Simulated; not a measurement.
**Forms of LiBe₄: one energy to predict**

Theory: DFT PBE, scalar-relativistic, plane waves, PAW. All cells share a 420 eV cutoff and Γ-centred k meshes spaced about 0.3 Å⁻¹ or finer (0.25 for metals, 2π included). No spin polarisation.

All energies are static (0 K, no zero-point motion). Rows are sorted by volume; energies count from the lowest form computed. Coordination counts all near atoms (those within 1.25 times the shortest distance at each site; a plus sign parts nearer from farther groups; a slash parts the counts of unlike sites).

```tsv
row	form	source	atoms	coordination	V (Å³/atom)	gap on mesh (eV)	ΔE (meV/atom)
1	R-3m	invented	5	Li 8+6, Be 8+3/8+6	8.6	0	0
2	Fmmm	invented	5	Li 4+10, Be 6+6/8+6	8.8	0	35
3	R-3m	invented	5	Li 12, Be 12	8.8	0	?
4	I4/m	invented	5	Li 12, Be 12	8.8	0	49
5	I4/mmm	invented	5	Li 12+2, Be 4+9/8+5	9.0	0	21
```

The cell of row 3:

```cif
data_structure
_symmetry_space_group_name_H-M 'P 1'
_symmetry_Int_Tables_number 1
_cell_length_a 9.8441
_cell_length_b 9.8441
_cell_length_c 9.8441
_cell_angle_alpha 13.323
_cell_angle_beta 13.323
_cell_angle_gamma 13.323
_cell_volume 44.07
loop_
_atom_site_label
_atom_site_type_symbol
_atom_site_fract_x
_atom_site_fract_y
_atom_site_fract_z
_atom_site_occupancy
Li1 Li 0.00000 0.00000 0.00000 1
Be1 Be 0.59406 0.59406 0.59406 1
Be2 Be 0.19824 0.19824 0.19824 1
Be3 Be 0.80176 0.80176 0.80176 1
Be4 Be 0.40594 0.40594 0.40594 1
```

Problem. Estimate the missing energy, and say where the row ranks.

Solution. 45 meV/atom, which puts it above row 2 and level, within the accuracy, with row 4. Counting all near atoms, row 3 has Li 12, Be 12 and the lowest form (row 1) has Li 8+6, Be 8+3/8+6.

An observed structure of this formula, if there is one, may be missing.

The k mesh leaves some 4 meV/atom of noise in the energy of each metallic cell. Cells relaxed within their symmetry can be saddle points. Some candidate types were left out of the draw beforehand, so a known form may be missing.

Wall-clock times, where recorded: PBE cell relaxation (10 runs, 5 atoms), 8.2 to 83 s each on one thread; PBE phonon run, 2.8 min on 3 threads. They ran on Arm Neoverse V1. Launch command of the longest: `dft run input.yaml --threads 3 --pin off --max-ram 7680MiB --backend cpu --events-out ev --progress --plain --runs-dir out`. This isn't a like-for-like benchmark. The hosts were shared, and the program was a development build.
